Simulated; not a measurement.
Method: DFT PBE, scalar-relativistic, plane waves, PAW. All cells share a 420 eV cutoff and Γ-centred k meshes spaced about 0.3 Å⁻¹ or finer (0.25 for metals, 2π included). Collinear spin where magnetic atoms keep a moment.

Temperature and zero-point effects are left out.

Two forms of HfMoO4 were relaxed alike.

A. (ferromagnetic moments up to 1.2 μB)

Space group P-3m1 (No. 164). a = 3.213 Å, b = 3.213 Å, c = 10.875 Å, α = 90.00°, β = 90.00°, γ = 120.00°
```
atom  site  symmetry       x       y       z
  Hf    1a      -3m. 0.0000  0.0000  0.0000
  Mo    1b      -3m. 0.0000  0.0000  0.5000
   O    2d       3m. 0.3333  0.6667  0.9091
   O    2d       3m. 0.3333  0.6667  0.4167
```

B. (ferromagnetic moments up to 1.3 μB)

Space group P4/mmm (No. 123). a = 3.560 Å, b = 3.560 Å, c = 5.021 Å, α = 90.00°, β = 90.00°, γ = 90.00°
```csv
atom,site,symmetry,x,y,z
Hf,1a,4/mmm,0.0000,0.0000,0.0000
Mo,1d,4/mmm,0.5000,0.5000,0.5000
O,4i,2mm.,0.5000,0.0000,0.7455
```

Question: Which is lower in energy, and by how much?

Answer: B is lower, by 114 meV/atom. A has Hf and Mo ordered on cadmium iodide sites, space group P-3m1 (No. 164), 16.2 Å³/atom and no gap on its mesh; B has Hf and Mo ordered on fluorite sites, space group P4/mmm (No. 123), 10.6 Å³/atom and a gap of 0.52 eV. Counting O atoms around Hf and Mo (those within 1.25 times the shortest such distance or 1.15 times the sum of covalent radii), A has Hf 6, Mo 6 and B has Hf 8, Mo 8. Both come from trial cells of a structure search, whose lowest cell (Cmmm, 12.3 Å³/atom) lies 56 meV/atom below the lower of the two.

No dispersion correction is applied, so the spacing and binding between layers, chains or molecules are poorly described (P-3m1), and this can change margins and order among such cells. Spin–orbit coupling, which can matter for Hf, is left out. Kohn–Sham gaps at this level usually fall short of measured ones. The magnetic state reached may not be the lowest. With atoms moved at random, B came back. A had no clear such test and can be a saddle point. Some structure types and database cells were kept out of the candidates from the start, so a known form may be missing.

Timing: 3 of the runs behind this (PBE cell relaxation; inputs of 6 atoms) took 41 s to 1.9 min of wall time each, on one thread of Intel Xeon 6975P-C (Granite Rapids). Launch command: `dft run input.yaml --threads 1 --pin off --max-ram 2560MiB --backend cpu --events-out ev --progress --plain --runs-dir out`. The hosts were shared with other jobs. The program was a development build.
